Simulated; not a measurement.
Theory: DFT PBE, scalar-relativistic, plane waves, PAW. All cells share a 420 eV cutoff and Γ-centred k meshes spaced at most about 0.3 Å⁻¹ (2π included). No spin polarisation.

These are static total energies at zero pressure.

Two forms of Sn3GeO4 were relaxed alike.

A.

```cif
data_structure
_symmetry_space_group_name_H-M 'P4mm'
_symmetry_Int_Tables_number 99
_cell_length_a 5.3823
_cell_length_b 5.3823
_cell_length_c 4.9673
_cell_angle_alpha 90.000
_cell_angle_beta 90.000
_cell_angle_gamma 90.000
_cell_volume 143.90
loop_
_atom_site_label
_atom_site_type_symbol
_atom_site_symmetry_multiplicity
_atom_site_Wyckoff_symbol
_atom_site_fract_x
_atom_site_fract_y
_atom_site_fract_z
_atom_site_occupancy
Sn1 Sn 2 c 0.00000 0.50000 0.23301 1
Sn2 Sn 1 b 0.50000 0.50000 0.75684 1
Ge1 Ge 1 a 0.00000 0.00000 0.79864 1
O1 O 4 d 0.75464 0.24536 0.99462 1
```

B.

```cif
data_structure
_symmetry_space_group_name_H-M 'Cm'
_symmetry_Int_Tables_number 8
_cell_length_a 7.8820
_cell_length_b 7.4510
_cell_length_c 5.1271
_cell_angle_alpha 90.000
_cell_angle_beta 90.990
_cell_angle_gamma 90.000
_cell_volume 301.06
loop_
_atom_site_label
_atom_site_type_symbol
_atom_site_symmetry_multiplicity
_atom_site_Wyckoff_symbol
_atom_site_fract_x
_atom_site_fract_y
_atom_site_fract_z
_atom_site_occupancy
Sn1 Sn 4 b 0.74735 0.74901 0.77360 1
Sn2 Sn 2 a 0.49722 0.00000 0.24052 1
Ge1 Ge 2 a 0.96653 0.00000 0.21304 1
O1 O 2 a 0.29916 0.00000 0.96054 1
O2 O 2 a 0.73686 0.00000 0.03902 1
O3 O 4 b 0.50430 0.28711 0.00150 1
```

Task: Which form is favoured at zero pressure, and by what margin per atom?

Result: B is lower, by 8 meV/atom. A has space group P4mm (No. 99), 18.0 Å³/atom and a gap of 0.72 eV on its mesh; B has space group Cm (No. 8), 18.8 Å³/atom and a gap of 0.56 eV. Counting O atoms around Ge and Sn (those within 1.25 times the shortest such distance or 1.15 times the sum of covalent radii; a plus sign parts nearer from farther groups; a slash parts the counts of unlike sites), A has Sn 4, Ge 4 and B has Sn 2+2/4, Ge 3. Origin: A, invented; B, invented, then shaken at random and relaxed again. Shaken at random and relaxed again, A falls into B, 8 meV/atom lower, so it is a saddle point or a shallow minimum.

No dispersion correction is applied, so the spacing and binding between layers, chains or molecules are poorly described (P4mm, Cm), and this can change margins and order among such cells. Kohn–Sham gaps at this level usually fall short of measured ones. Cells without such a test can be saddle points.
